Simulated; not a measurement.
Theory: DFT PBE, scalar-relativistic, plane waves, PAW. Settings: cutoff 420 eV, Γ-centred meshes spaced at most about 0.3 Å⁻¹, and about 0.25 Å⁻¹ or finer for metals (2π included), Gaussian smearing. No spin polarisation.

Each guess is relaxed in cell and atoms at zero pressure, on a coarse mesh first where it starts far from rest and then on a converged one. The steps can't lower the symmetry of the start, but it can rise. Energies are static (0 K, no zero-point motion).

Two unrelaxed guesses for CaSi3N2:

A.

Space group P6_3/mmc (No. 194). a = 5.127 Å, b = 5.127 Å, c = 7.898 Å, α = 90.00°, β = 90.00°, γ = 120.00°
```
atom  site  symmetry       x       y       z
  Ca    2a      -3m. 0.0000  0.0000  0.0000
  Si    6h       mm2  0.1692  0.3383  0.7500
   N    4f       3m. 0.6667  0.3333  0.9272
```

B.

Space group P-4m2 (No. 115). a = 4.163 Å, b = 4.163 Å, c = 5.928 Å, α = 90.00°, β = 90.00°, γ = 90.00°
| atom | site | symmetry | x | y | z |
| --- | --- | --- | --- | --- | --- |
| Ca | 1d | -4m2 | 0.0000 | 0.0000 | 0.5000 |
| Si | 1b | -4m2 | 0.5000 | 0.5000 | 0.0000 |
| Si | 1a | -4m2 | 0.0000 | 0.0000 | 0.0000 |
| Si | 1c | -4m2 | 0.5000 | 0.5000 | 0.5000 |
| N | 2g | 2mm. | 0.0000 | 0.5000 | 0.2679 |

**Question.** Do they relax into the same structure? If not, which is lower?

**Answer.** No. A ends lower, by 193 meV/atom. A: P6_3/mmc at 15.0 Å³/atom → P6_3/mmc at 26.2 Å³/atom; B: P-4m2 at 17.1 Å³/atom → P-4m2 at 15.9 Å³/atom. The shortest distance is 1.10 Å (N–N) in the end of A and 2.15 Å (Ca–N and Si–N) in the end of B. The end of A holds Si–Si units of three or more atoms (shortest 2.30 Å) and N–N pairs as short as in free N₂ molecules (shortest 1.10 Å); in the end of B the shortest Si–Si distance is 2.77 Å, near bonding range too and the shortest N–N distance is 3.30 Å. End of A. Conventional cell: a = 6.853 Å, c = 7.728 Å. Around Ca lie 6 Si at 3.26 Å; around Si lie 2 Si at 2.30 Å and 2 Ca at 3.26 Å; N has 1 N at 1.10 Å. End of B. Conventional cell: a = 3.912 Å, c = 6.229 Å. Ca has 4 N at 2.15 Å, 4 Si at 2.77 Å and 2 Si at 3.11 Å; Si on its first site has 4 Si at 2.77 Å, 4 N at 2.95 Å and 2 Si at 3.11 Å; N is surrounded by 2 Ca at 2.15 Å, 2 Si at 2.15 Å and 4 Si at 2.95 Å; 2 more sites not described.

Ends held by symmetry can be saddle points. Neither end is the lowest form computed: that has space group P-3m1 (No. 164) and lies 0.72 eV/atom below the better end. Even the lowest of the cells shown lies +0.49 eV/atom against the elements. A magnetic state wasn't ruled out in cells without spin, among them P6_3/mmc, P-4m2.

Some candidate types were left out of the draw beforehand, so a known form may be missing.
